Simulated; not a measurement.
Bands of GaSb

```yaml
crystal:
  lattice:
    - [4.37907, 0.00000, 0.00000]
    - [-2.18954, 3.79239, 0.00000]
    - [0.00000, 0.00000, 7.21965]
  atoms:
    - { symbol: Ga, position: [0.33333, 0.66667, 0.00098] }
    - { symbol: Ga, position: [0.66667, 0.33333, 0.50098] }
    - { symbol: Sb, position: [0.33333, 0.66667, 0.37502] }
    - { symbol: Sb, position: [0.66667, 0.33333, 0.87502] }
```

Atoms are numbered in the order listed.

The cell was built from the wurtzite type and relaxed in the same program, and has space group P6_3mc; it needn't be a known or the stable phase.

Spin–orbit coupling is left out, though it moves levels of the heavy atoms by tenths of an eV or more.

Theory: DFT, PBE, all-electron LAPW, scalar-relativistic.

Sampling and basis: a Γ-centred 10×10×5 k mesh, Fermi–Dirac smearing of 0.05 eV, basis error target 1 meV/atom, no spin polarisation.

Points in fractions of the reciprocal vectors of this cell: Γ (0, 0, 0), M (0.5, 0, 0), K (0.333, 0.333, 0), A (0, 0, 0.5), L (0.5, 0, 0.5), H (0.333, 0.333, 0.5). The path joins them by straight lines in the order Γ–M–K–Γ–A–L–H–A–L; legs that retrace an earlier one aren't tabulated. Energies are in eV from the Fermi level.

**Question.** List the levels at H between -8 and 4.5 eV.

**Answer.** -6.51 (×2), -3.42 (×2), -1.65 (×2), 1.34 (×2), 4.01 (×2).

**Question.** List the levels at K between -8 and 4.5 eV.

**Answer.** -6.17 (×2), -4.00, -2.78 (×2), -2.57, 1.86, 3.71 (×2).

**Question.** List the levels at A between -8 and 4.5 eV.

**Answer.** -4.09 (×2), -0.71 (×4), 0.68 (×2), 3.37 (×4).

**Question.** What is the band gap?

**Answer.** None at this level of theory (metallic, semimetallic, or a small gap that the functional closes).

Time and hardware: the run behind this (4 atoms in its input) took 3.3 min of wall time on one thread of Arm Neoverse V1, with a peak memory of 0.6 GiB. The command was `dft run input.yaml --threads 1 --pin off --max-ram 3072MiB --backend cpu --events-out ev --progress --plain --runs-dir out`. The host was shared, so the time is rough. The program was a development build.
